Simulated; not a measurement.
**Sc₂TiN₃: from a guess to a relaxed structure**

Level of theory: DFT PBE, scalar-relativistic, plane waves, PAW. Cutoff 420 eV, Gaussian smearing, Γ-centred meshes. Cell and atoms relax first on a coarse mesh, the cell is then made exact in the group found at 0.06 to 0.08 Å, and last on a converged mesh; the steps can't lower the symmetry of their start. Collinear spin, starting moments Ti 1.0 μB; the moments died out early, so the last step has no spin.

This trial cell of Sc₂TiN₃ was written down by chemical analogy (P-3m1, No. 164). Its size is a guess.

```cif
data_structure
_symmetry_space_group_name_H-M 'P-3m1'
_symmetry_Int_Tables_number 164
_cell_length_a 3.2101
_cell_length_b 3.2101
_cell_length_c 7.8663
_cell_angle_alpha 90.000
_cell_angle_beta 90.000
_cell_angle_gamma 120.000
_cell_volume 70.20
loop_
_atom_site_label
_atom_site_type_symbol
_atom_site_symmetry_multiplicity
_atom_site_Wyckoff_symbol
_atom_site_fract_x
_atom_site_fract_y
_atom_site_fract_z
_atom_site_occupancy
Sc1 Sc 2 d 0.33333 0.66667 0.66000 1
Ti1 Ti 1 a 0.00000 0.00000 0.00000 1
N1 N 2 d 0.66667 0.33333 0.84000 1
N2 N 1 b 0.00000 0.00000 0.50000 1
```

Formation energies are uncorrected and refer to the elements' standard structures at the same level (N₂ as a molecule).

Question: What does it relax into?

Answer: The symmetry stays P-3m1 (No. 164). The volume per atom shrinks by 8.3 %, from 11.7 to 10.7 Å³. The shortest distance goes from 2.24 Å (Sc–N and Ti–N) to 2.16 Å (Ti–N). Conventional cell: a = 3.114 Å, c = 7.671 Å. Sc is surrounded by 6 N at 2.22–2.24 Å, 3 Ti at 3.11 Å and 9 Sc at 3.11–3.17 Å; Ti is surrounded by 6 N at 2.16 Å, 6 Sc at 3.11 Å and 6 Ti at 3.11 Å; around N on a site of symmetry 3m lie 3 Ti at 2.16 Å and 3 Sc at 2.24 Å; around N on a site of symmetry -3m lie 6 Sc at 2.22 Å.

```
Sc Ti N
1.0
     3.11360    0.00000    0.00000
    -1.55680    2.69646    0.00000
     0.00000    0.00000    7.67065
Sc Ti N
2 1 3
Direct
  0.33333 0.66667 0.66986
  0.66667 0.33333 0.33014
  0.00000 0.00000 0.00000
  0.66667 0.33333 0.84467
  0.33333 0.66667 0.15533
  0.00000 0.00000 0.50000
```

Question: How does it come out in energy, and is it a metal?

Answer: The formation energy is −1.85 eV/atom and the gap on the 12×12×4 mesh of the 6-atom cell is 0 eV (a metal).

It lies below the elements, which doesn't yet make it stable against other compounds or structures.

The last run used Gaussian smearing of 0.10 eV. A later test with randomly moved atoms came back to the same energy, though modes that don't fit the test's cell weren't probed.

Cost: of two of the runs behind this (PBE cell relaxation; inputs of 6 atoms), the shorter needed 10 s of wall time and the longer 23 s, on one thread of Intel Xeon 6975P-C (Granite Rapids). Launch command: `dft run input.yaml --threads 1 --pin off --max-ram 2560MiB --backend cpu --events-out ev --progress --plain --runs-dir out`. The hosts were shared, and the program was a development build.
